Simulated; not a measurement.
**Ga started on a N site in zincblende GaN, 64 atoms, charge +3**

All numbers come from an electronic-structure code (PAW, plane waves, no spin–orbit coupling) at the single k point (¼, ¼, ¼) without its symmetry partners. The atoms were relaxed with PBEsol in a fixed cell; other functionals are single points on those atoms unless said otherwise. The valence top and gap of the host come from its small cell on a dense mesh, with the band extrema sought between the mesh points, lined up by the mean potential, PBEsol gap 1.70 eV, HSE06 gap 3.00 eV. The charge correction uses an assumed dielectric constant of 9.7.

Cell: a = 8.996 Å, b = 8.996 Å, c = 8.996 Å, α = 90.00°, β = 90.00°, γ = 90.00°.

Nearest atoms after relaxation, from the placed atom (for vacancies from the middle of the vacant sites): Ga at 2.32 Å, Ga at 2.44 Å, Ga at 2.44 Å, Ga at 2.44 Å, N at 3.18 Å, N at 3.18 Å, N at 3.19 Å, N at 3.19 Å.

Chemical potentials μ are those of reference phases of the elements at zero temperature by the same functional (the usual solids, diamond for C, grey Sn, and the molecules H2, N2, O2, F2, Cl2, Br2 and S8).

```
functional  E(defect) − E(host) − Σ nμ + q·E_VBM (eV)  monopole (eV)  alignment (eV)  formation energy at E_F = VBM (eV)  moment (μB)             wall time, shared host
    PBEsol                                       2.40           2.11           -0.11                                4.40          1.0  10 s on NVIDIA GB300 (relaxation)
     HSE06                                       1.02           2.11           -0.03                                3.10          1.0               44 s on NVIDIA GB300
```

Question: How does the monopole term follow by hand for this cubic cell?

Answer: q²·α·e²/(4πε₀)/(2εL) with the Madelung constant α = 2.837 and e²/4πε₀ = 14.40 eV·Å: 9 × 2.837 × 14.40 / (2 × 9.7 × 8.996) = 2.11 eV.

HSE06 one-electron levels near the gap (the ten most localised at most), from the host's valence top, not corrected for the charge's images:

```tsv
level (eV)	spin	filling	atoms sharing it	element of the atom with most weight
-0.08	up	1.00	37.4	spread
-0.08	up	1.00	37.4	spread
-0.06	down	1.00	37.1	spread
-0.06	down	1.00	37.1	spread
1.04	up	1.00	6.9	Ga
2.43	up	0.00	6.7	Ga
2.44	up	0.00	6.7	Ga
2.51	down	0.00	6.8	Ga
2.63	down	0.00	6.6	Ga
2.63	down	0.00	6.6	Ga
```

All elements are taken at their own reference at once; growth conditions shift these energies, within the limits that competing phases set.

One k point and a cell of this size can leave errors of several tenths of an eV in such numbers.
